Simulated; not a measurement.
# SrN2: the cost of one run

Program: an electronic-structure code. Level of theory: DFT PBE, scalar-relativistic, plane waves, PAW. These are calculated values, not measurements.

1 further run of the same task is left out (set aside as unsound or not needed).

## Step 1: The starting structure

Symmetry: I4/mmm, No. 139, tetragonal system. The conventional cell has a = 3.563 Å, b = 3.563 Å, c = 6.818 Å, α = 90.00°, β = 90.00°, γ = 90.00°. Sr (site symmetry 4/mmm) has 10 O at 2.63 to 2.66 Å as nearest neighbours. Around O (site symmetry 4mm) lie 1 O at 1.50 Å.

As a file:

```cif
data_structure
_symmetry_space_group_name_H-M 'P 1'
_symmetry_Int_Tables_number 1
_cell_length_a 4.2388
_cell_length_b 4.2388
_cell_length_c 4.2388
_cell_angle_alpha 130.296
_cell_angle_beta 130.296
_cell_angle_gamma 72.934
_cell_volume 43.28
loop_
_atom_site_label
_atom_site_type_symbol
_atom_site_fract_x
_atom_site_fract_y
_atom_site_fract_z
_atom_site_occupancy
Sr1 Sr 0.00000 0.00000 0.00000 1
O1 O 0.38981 0.38981 0.00000 1
O2 O 0.61019 0.61019 0.00000 1
```

It goes back to an entry of the Materials Project, which need not be the stable form.

It is the result of an earlier relaxation at this level (volume 14.43 Å³/atom; gap on the mesh: 2.99 eV).

## Step 2: The substitution O → N

The start of SrN2: fractional positions of relaxed SrO2, cell scaled by 1.020, a guess from tabulated radii.

## Step 3: Probe: one point at the start (SrN2)

Contents of input.yaml:

```yaml
crystal:
  lattice:
    - [-1.8168565448, 1.8168565448, 3.4765411128]
    - [1.8168565448, -1.8168565448, 3.4765411128]
    - [1.8168565448, 1.8168565448, -3.4765411128]
  atoms:
    - { symbol: Sr, position: [0.0, 0.0, 0.0] }
    - { symbol: "N", position: [0.3898079161, 0.3898079161, 0.0] }
    - { symbol: "N", position: [0.6101920839, 0.6101920839, 0.0] }
basis:
  ecutwfc: 420
kpoints:
  mp_grid: { grid: [8, 8, 8] }
hamiltonian:
  xc: pbe
scf:
  occupations: { method: gaussian, width: 0.1 }
output:
  forces: true
  stress: true
  eigenvalues: true
```

Q: Estimate wall time and peak memory on 1 thread of an x86-64 CPU, shared host.

About 1.5 s, with a peak of 0.38 GiB.
